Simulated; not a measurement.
Two structures of GaP were relaxed with r2SCAN, without spin polarisation or spin-orbit coupling; one or both may be hypothetical. The rocksalt (Fm-3m) cell is metallic, which makes its energy uncertain on these meshes, by up to tens of meV an atom.

- zincblende (F-43m): the symmetry is F-43m (No. 216, cubic); a = 5.451 Å in the conventional setting, 20.24 Å³ an atom. Ga is surrounded by 4 P at 2.36 Å; P is surrounded by 4 Ga at 2.36 Å.
- rocksalt (Fm-3m): the symmetry is Fm-3m (No. 225, cubic); a = 5.117 Å in the conventional setting, 16.75 Å³ an atom. Around Ga lie 6 P at 2.56 Å; around P lie 6 Ga at 2.56 Å.

The second lies 502 meV an atom above the first.

Which of the two does pressure favour?
The denser one, rocksalt (Fm-3m): its volume is smaller by 20.24 − 16.75 = 3.49 Å³ an atom (17.2 %), so its enthalpy H = E + PV rises more slowly.

Estimate the pressure at which their enthalpies meet, taking both as rigid.
P ≈ ΔE/ΔV = 502 meV/3.49 Å³ = 143.8 meV/Å³, and 1 meV/Å³ is 0.16022 GPa: P ≈ 23.0 GPa. It is an estimate: the open phase usually compresses more, which shrinks ΔV and raises the pressure, and barriers, vibrations and other phases are left out.

What does the energy difference amount to in temperature?
ΔE/k_B = 502/0.08617 = 5826 K, or 19.4 times k_B T at 300 K (a scale, not a transition temperature); as a molar quantity, 48.4 kJ per mole of atoms.

Timing: 9 timed runs behind this (inputs of 2 atoms) needed 0.77 to 6.2 s of wall time each (median 3.2 s), on 2 to 4 threads of Intel Xeon Platinum 8488C (Sapphire Rapids). Among them: r2SCAN single point (2 runs), 1.5 s each; r2SCAN relaxation (2 runs), 3.8 to 4.4 s each. Each time covers all that its run computed. The hosts were shared, so the times are rough. The program was a development build.
